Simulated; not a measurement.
# Equation of state of osmium, bcc

Computed with DFT, BLYP, plane waves (420 eV) with PAW, scalar-relativistic. (PAW data from PBE, frozen cores regenerated.)

The cell is scaled uniformly from the relaxed one, with fractional coordinates and shape fixed. Energies are extrapolated to zero smearing, pressures are those at the given smearing. Magnetic state: spin not included.

```csv
V (Å³/atom),E − E₀ (meV/atom),P (GPa)
13.623,265.3,52.65
14.242,107.0,30.90
14.862,23.8,13.70
15.481,0.0,0.09
16.100,23.1,-10.64
16.719,83.2,-19.08
17.339,172.3,-25.68
```

Task: Fit a third-order Birch-Murnaghan equation.

Result: V₀ = 15.46 Å³/atom, B₀ = 303 GPa, B₀′ = 4.9.

Time and hardware: 7 timed runs behind this (BLYP equation of state) took 0.77 to 1.1 s of wall time each (median 0.82 s), on 2 threads (processor not recorded). The program was a development build.
